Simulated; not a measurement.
Theory: DFT PBE, scalar-relativistic, plane waves, PAW, and for the lanthanide a 4f-in-core norm-conserving potential. Settings: cutoff 660 eV, Γ-centred meshes spaced at most about 0.3 Å⁻¹, and about 0.25 Å⁻¹ or finer for metals (2π included), Gaussian smearing. No spin polarisation in the final relaxations.

Temperature and zero-point effects are left out.

Two forms of Pr₃Br₂ were relaxed alike.

A.

Space group P4/mmm (No. 123). a = 4.998 Å, b = 4.998 Å, c = 6.649 Å, α = 90.00°, β = 90.00°, γ = 90.00°
```csv
atom,site,symmetry,x,y,z
Pr,1c,4/mmm,0.5000,0.5000,0.0000
Pr,2e,mmm.,0.5000,0.0000,0.5000
Br,2g,4mm,0.0000,0.0000,0.7611
```

B.

Space group P-3m1 (No. 164). a = 3.755 Å, b = 3.755 Å, c = 12.587 Å, α = 90.00°, β = 90.00°, γ = 120.00°
```json
{"atom": "Pr", "site": "2d", "symmetry": "3m.", "x": "0.3333", "y": "0.6667", "z": "0.1153"}
{"atom": "Pr", "site": "1b", "symmetry": "-3m.", "x": "0.0000", "y": "0.0000", "z": "0.5000"}
{"atom": "Br", "site": "2d", "symmetry": "3m.", "x": "0.6667", "y": "0.3333", "z": "0.3175"}
```

Problem. Which would you expect to be lower, and how large is the difference?

Solution. B is lower, by 0.39 eV/atom. A has space group P4/mmm (No. 123), 33.2 Å³/atom and no gap on its mesh; B has space group P-3m1 (No. 164), 30.7 Å³/atom and no gap. Counting Br atoms around Pr (those within 1.25 times the shortest such distance or 1.15 times the sum of covalent radii, 1.27 where that leaves under three; the shortest distance is added where it exceeds 1.18 times the sum of covalent radii; a slash parts the counts of unlike sites), A has Pr 4/8 from 3.9 Å and B has Pr 3/6. The denser one is the lower, and pressure would at first widen the difference. In A, around Pr on a site of symmetry 4/mmm lie 8 Br at 3.87 Å and 8 Pr at 4.16 Å; Pr on a site of symmetry mmm has 4 Br at 3.04 Å, 4 Pr at 3.53 Å and 4 Pr at 4.16 Å; around Br lie 4 Pr at 3.04 Å, 1 Br at 3.18 Å, 1 Br at 3.47 Å and 4 Pr at 3.87 Å. In B, around Pr on a site of symmetry 3m lie 3 Br at 3.34 Å and 9 Pr at 3.62–3.76 Å; Pr on a site of symmetry -3m has 6 Br at 3.16 Å and 6 Pr at 3.76 Å; around Br lie 6 Pr at 3.16–3.34 Å and 6 Br at 3.76 Å. Both come from invented guesses.

In P4/mmm, P-3m1 an odd number of valence electrons (the lanthanide is held trivalent, its 4f shell in the core) allows no gap without spin; another valence of the lanthanide, a larger cell or a magnetic state could open one. A magnetic state wasn't ruled out in cells without spin, among them P4/mmm, P-3m1. With atoms moved at random, P-3m1 came back. Other cells relaxed within their symmetry can be saddle points.

The lanthanide is trivalent by construction, without f bands, f moments or other valences.

Cost: of two of the runs behind this (PBE cell relaxation; inputs of 5 atoms), the shorter took 1.9 min of wall time and the longer 2.5 min, on one thread of Arm Neoverse V1. Launch command: `dft run input.yaml --threads 1 --pin off --max-ram 2560MiB --backend cpu --events-out ev --progress --plain --runs-dir out`. The hosts were shared with other jobs. The program was a development build.
